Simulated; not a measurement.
Method: DFT PBE, scalar-relativistic, plane waves, PAW. Settings: cutoff 420 eV, Γ-centred meshes spaced at most about 0.3 Å⁻¹, and about 0.25 Å⁻¹ or finer for metals (2π included), Gaussian smearing. Spin is collinear in cells that carry moments; the others ran without spin or lost their moments.

These are static total energies at zero pressure.

Question: Order these relaxed structures of TiIn4 by energy, lowest first, with the energy over the lowest of them.
A.
(no moments)
```
Ti In
1.0
    -4.56158    4.56158    1.51448
     4.56158   -4.56158    1.51448
     4.56158    4.56158   -1.51448
Ti In
1 4
Direct
  0.50000 0.50000 0.00000
  0.00000 0.72391 0.72391
  0.00000 0.27609 0.27609
  0.72391 0.00000 0.72391
  0.27609 0.00000 0.27609
```

B.
(parallel moments up to 1.0 μB)
```
Ti In
1.0
     5.44185    0.00000    0.00000
     0.00000    5.44185    0.00000
     0.00000    0.00000    5.44185
Ti In
1 4
Cartesian
  2.7209 2.7209 2.7209
  0.0000 2.7209 2.7209
  2.7209 0.0000 2.7209
  2.7209 2.7209 0.0000
  0.0000 0.0000 0.0000
```

Answer: A (0 meV/atom), B (339 meV/atom). Forms: A I4/mmm; B Pm-3m. Counting all near atoms (those within 1.25 times the shortest distance at each site; a plus sign parts nearer from farther groups; a slash parts the counts of unlike sites): A has Ti 10, In 10; B has Ti 6, In 2/12+8. Both come from invented guesses. The lowest form computed isn't among them: it has space group Im-3m (No. 229), 27.9 Å³/atom and lies 13 meV/atom below the best shown. Even the lowest of the cells shown lies +0.05 eV/atom against the elements.

Another magnetic order may lie lower. Cells relaxed within their symmetry can be saddle points. Some structure types and database cells were kept out of the candidates from the start, so a known form may be missing.
